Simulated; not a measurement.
All numbers below come from DFT PBE, scalar-relativistic, plane waves, PAW. All cells share a 420 eV cutoff and Γ-centred k meshes spaced about 0.3 Å⁻¹ or finer (0.25 for metals, 2π included). No spin polarisation.

All energies are static (0 K, no zero-point motion).

Compare these two cells of ZnCd2SeS2, each relaxed at this level.

A.

```yaml
crystal:
  lattice:
    - [-2.05994, 2.05994, 8.85852]
    - [2.05994, -2.05994, 8.85852]
    - [2.05994, 2.05994, -8.85852]
  atoms:
    - { symbol: Zn, position: [0.00000, 0.00000, 0.00000] }
    - { symbol: Cd, position: [0.34402, 0.34402, 0.00000] }
    - { symbol: Cd, position: [0.65599, 0.65599, 0.00000] }
    - { symbol: Se, position: [0.25000, 0.75000, 0.50000] }
    - { symbol: S, position: [0.56987, 0.06987, 0.50000] }
    - { symbol: S, position: [0.93013, 0.43013, 0.50000] }
```

B.

```yaml
crystal:
  lattice:
    - [6.17638, -3.59485, 0.00000]
    - [6.17638, 3.59485, 0.00000]
    - [0.00000, 0.00000, 6.77889]
  atoms:
    - { symbol: Zn, position: [0.82663, 0.17337, 0.98944] }
    - { symbol: Zn, position: [0.17337, 0.82663, 0.48944] }
    - { symbol: Cd, position: [0.16711, 0.49719, 0.00721] }
    - { symbol: Cd, position: [0.49719, 0.16711, 0.50721] }
    - { symbol: Cd, position: [0.50281, 0.83290, 0.00721] }
    - { symbol: Cd, position: [0.83290, 0.50281, 0.50721] }
    - { symbol: Se, position: [0.14916, 0.85084, 0.85679] }
    - { symbol: Se, position: [0.85084, 0.14916, 0.35679] }
    - { symbol: S, position: [0.51454, 0.16792, 0.88617] }
    - { symbol: S, position: [0.83208, 0.48546, 0.88617] }
    - { symbol: S, position: [0.16792, 0.51454, 0.38617] }
    - { symbol: S, position: [0.48546, 0.83208, 0.38617] }
```

Task: Which would you expect to be lower, and how large is the difference?

Result: B is lower, by 10 meV/atom. A has space group I-4m2 (No. 119), 25.1 Å³/atom and a gap of 0.94 eV on its mesh; B has space group Cmc2_1 (No. 36), 25.1 Å³/atom and a gap of 1.11 eV. Counting S or Se atoms around Cd and Zn (for each partner element, those within 1.25 times its shortest distance or 1.15 times the sum of covalent radii, where it is the nearest in units of that sum or under 1.3), A and B both have Zn 4, Cd 4. Both come from trial cells of a structure search.

Kohn–Sham gaps at this level usually fall short of measured ones. With atoms moved at random, B came back. A had no clear such test and can be a saddle point.

Timing: of two of the runs behind this (PBE cell relaxation; inputs of 6 to 12 atoms), the shorter needed 3.4 min of wall time and the longer 7.3 min, on one thread of Intel Xeon Platinum 8488C (Sapphire Rapids). Launch command: `dft run input.yaml --threads 1 --pin off --max-ram 2560MiB --backend cpu --events-out ev --progress --plain --runs-dir out`. The hosts were shared, so the times are rough. The program was a development build.
